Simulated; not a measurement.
GeHN₂, a known structure type with other elements, at an estimated volume

```yaml
crystal:
  lattice:
    - [4.98575, 0.00000, 0.00000]
    - [0.00000, 4.32224, 0.00000]
    - [0.00000, 0.00000, 3.09950]
  atoms:
    - { symbol: H, position: [0.52000, 0.21300, 0.00000] }
    - { symbol: H, position: [0.02000, 0.78700, 0.50000] }
    - { symbol: N, position: [0.63600, 0.01800, 0.00000] }
    - { symbol: N, position: [0.13600, 0.98200, 0.50000] }
    - { symbol: N, position: [0.36200, 0.47800, 0.00000] }
    - { symbol: N, position: [0.86200, 0.52200, 0.50000] }
    - { symbol: Ge, position: [0.00000, 0.26438, 0.00000] }
    - { symbol: Ge, position: [0.50000, 0.73562, 0.50000] }
```

Level: r2SCAN, no spin polarisation; 500 eV; 6×6×8 Γ-centred mesh; gaussian occupations (width 0.0279 eV); the program, fixed geometry.

(1) Which element gives electrons and which takes them?

(2) Is the cell too large or too small?

(3) Metal or insulator?

(4) Where is the largest force?

(5) What is the formation energy?

Origin: a known structure type with other elements, at an estimated volume, so it need not be a known compound. Caveats: many states at the Fermi level without spin polarisation, so a magnetic state may lie lower; atoms or cell far from equilibrium.

Run time, from a saved density: 3.3 min on 1 thread of Intel(R) Xeon(R) Platinum 8259CL CPU @ 2.50GHz (Skylake/Cascade Lake) (shared host), peak memory 0.59 GiB. The time holds forces, stress, Bader, DOS, bands, ELF.

Answers

(1) Bader charges in e: Ge +2.08, H +0.45, N -1.30 to -1.23. In the mean Ge gives up most and N takes most.

(2) The pressure is -6.9 GPa (compression positive), so with the atoms held at these fractions the cell would first shrink; the forces are large, so a full relaxation may end otherwise. The principal stresses -17.4, -3.6, 0.4 GPa differ, so its shape would change too.

(3) It is a metal, with about 6.4 states/eV a cell as the mean within 0.25 eV of the Fermi level, mostly N p (96 %).

(4) The largest is on N4 (and as large on other atoms): 3.58 eV/Å, components (2.06, 2.93, 0.00). It makes 179° with the line to a nearest neighbour, H2 at 1.02 Å, pointing away from it.

(5) 0.50 eV an atom against the elements' usual phases (free molecules for gases, crystals otherwise, with no correction for O₂ or N₂), so at this geometry it isn't bound against them. Relaxing would lower it.
